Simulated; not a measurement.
**Structure search for Be3Te2Se**

Theory: DFT PBE, scalar-relativistic, plane waves, PAW. All cells share a 420 eV cutoff and Γ-centred k meshes spaced at most about 0.3 Å⁻¹ (2π included). No spin polarisation.

Formation energies are uncorrected and refer to the elements' standard structures at the same level.

These are static total energies at zero pressure. The comparison covers the computed candidates alone. Spin–orbit coupling, which can matter for Te, is left out. Kohn–Sham gaps at this level usually fall short of measured ones. The missing spin–orbit coupling can work the other way here. The reference forms of Se and Te are held partly by dispersion forces, which this level lacks.

Invented guesses were relaxed alike, and ends that match in structure were merged. ΔE counts from the first row. Coordination counts Se or Te atoms around Be (for each partner element, those within 1.25 times its shortest distance or 1.15 times the sum of covalent radii, where it is the nearest in units of that sum or under 1.3).

```tsv
#	reached from	type and space group	atoms	Å³/atom	coordination	ΔE (meV/atom)	gap on mesh (eV)
1	a cell proposed by chemical analogy	Imm2 (No. 44)	6	20.8	Be 4	0	1.95
2	a cell proposed by chemical analogy	Cmc2_1 (No. 36)	12	20.8	Be 4	1	2.50
3	a cell proposed by chemical analogy	I-4m2 (No. 119)	6	20.9	Be 4	7	2.04
4	a cell proposed by chemical analogy	P3m1 (No. 156)	6	20.9	Be 4	13	1.88
5	a cell proposed by chemical analogy	P6_3mc (No. 186)	12	20.9	Be 4	19	2.05
```

The first two are tied within the noise. The first: Space group Imm2 (No. 44), orthorhombic, a = 3.897 Å, b = 11.679 Å, c = 5.496 Å. Be on a site of symmetry m is surrounded by 1 Se at 2.25 Å and 3 Te at 2.43–2.45 Å; Be on a site of symmetry mm2 has 2 Se at 2.31 Å and 2 Te at 2.45 Å; Te is surrounded by 4 Be at 2.43–2.45 Å; around Se lie 4 Be at 2.25–2.31 Å. Its energy over the elements is −0.482 eV/atom. A negative formation energy is needed for stability but isn't enough: competing phases decide. An observed structure of this formula, if there is one, may be missing.

```
Be Te Se
1.0
    -1.94851    5.83936    2.74816
     1.94851   -5.83936    2.74816
     1.94851    5.83936   -2.74816
Be Te Se
3 2 1
Direct
  0.60628 0.76300 0.84328
  0.91971 0.76300 0.15672
  0.22495 0.72495 0.50000
  0.66451 0.99954 0.66497
  0.33457 0.99954 0.33503
  0.99997 0.99997 0.00000
```

The second: Space group Cmc2_1 (No. 36), orthorhombic, a = 11.640 Å, b = 6.711 Å, c = 6.395 Å. Around Be on a site of symmetry 1 lie 1 Se at 2.25 Å and 3 Te at 2.45 Å; Be on a site of symmetry m has 2 Se at 2.26–2.29 Å and 2 Te at 2.45 Å; Te has 4 Be at 2.45 Å; around Se lie 4 Be at 2.25–2.29 Å. Counting Se or Te atoms around Be, the first and the second both have Be 4. Cells relaxed within their symmetry can be saddle points.
